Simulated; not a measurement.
Computed with DFT PBE, scalar-relativistic, plane waves, PAW. All cells share a 420 eV cutoff and Γ-centred k meshes spaced at most about 0.3 Å⁻¹ (about 0.25 or finer for metals, 2π included). No spin polarisation.

All energies are static (0 K, no zero-point motion).

Compare these two cells of NbAl4Ga2, each relaxed at this level.

A.

```
CELL_PARAMETERS angstrom
2.33367 -8.62774 0.00000
2.33367 8.62774 0.00000
0.00000 0.00000 2.86782
ATOMIC_POSITIONS crystal
Al 0.85308 0.14692 0.50000
Al 0.14692 0.85308 0.50000
Al 0.71254 0.28746 0.00000
Al 0.28746 0.71254 0.00000
Nb 0.00000 0.00000 0.00000
Ga 0.57247 0.42753 0.50000
Ga 0.42753 0.57247 0.50000
```

B.

```
CELL_PARAMETERS angstrom
5.45033 0.00000 0.00000
-2.72517 4.72013 0.00000
0.00000 0.00000 5.25960
ATOMIC_POSITIONS crystal
Al 0.50000 0.00000 0.50000
Al 0.00000 0.50000 0.50000
Al 0.50000 0.50000 0.50000
Al 0.00000 0.00000 0.00000
Nb 0.00000 0.00000 0.50000
Ga 0.33333 0.66667 0.00000
Ga 0.66667 0.33333 0.00000
```

Question: Which is lower in energy, and by how much?

Answer: A is lower, by 166 meV/atom. A has space group Cmmm (No. 65), 16.5 Å³/atom and no gap on its mesh; B has space group P6/mmm (No. 191), 19.3 Å³/atom and no gap. Counting all near atoms (those within 1.25 times the shortest distance at each site; a plus sign parts nearer from farther groups; a slash parts the counts of unlike sites), A has Nb 14, Al 12, Ga 11 and B has Nb 8, Al 2+6/6+4, Ga 12. The denser one is the lower, and pressure would at first widen the difference. In A, Al on its first site has 2 Ga at 2.66 Å, 8 Al at 2.82–2.96 Å and 2 Nb at 2.91 Å; Nb has 2 Nb at 2.87 Å, 4 Al at 2.91 Å and 8 Ga at 3.01 Å; Ga is surrounded by 1 Ga at 2.50 Å, 4 Al at 2.66–2.81 Å, 2 Ga at 2.87 Å and 4 Nb at 3.01 Å; 1 more site not described. In B, Al on a site of symmetry mmm is surrounded by 4 Al at 2.73 Å, 2 Nb at 2.73 Å and 4 Ga at 3.06 Å; around Nb lie 8 Al at 2.63–2.73 Å; around Ga lie 9 Al at 3.06–3.15 Å and 3 Ga at 3.15 Å; 1 more site not described. Both come from invented guesses. The lowest form computed isn't among them: it has space group I4/mmm (No. 139), 17.6 Å³/atom and lies 62 meV/atom below the best shown.

Cells relaxed within their symmetry can be saddle points. Some candidate types were left out of the draw beforehand, so a known form may be missing.
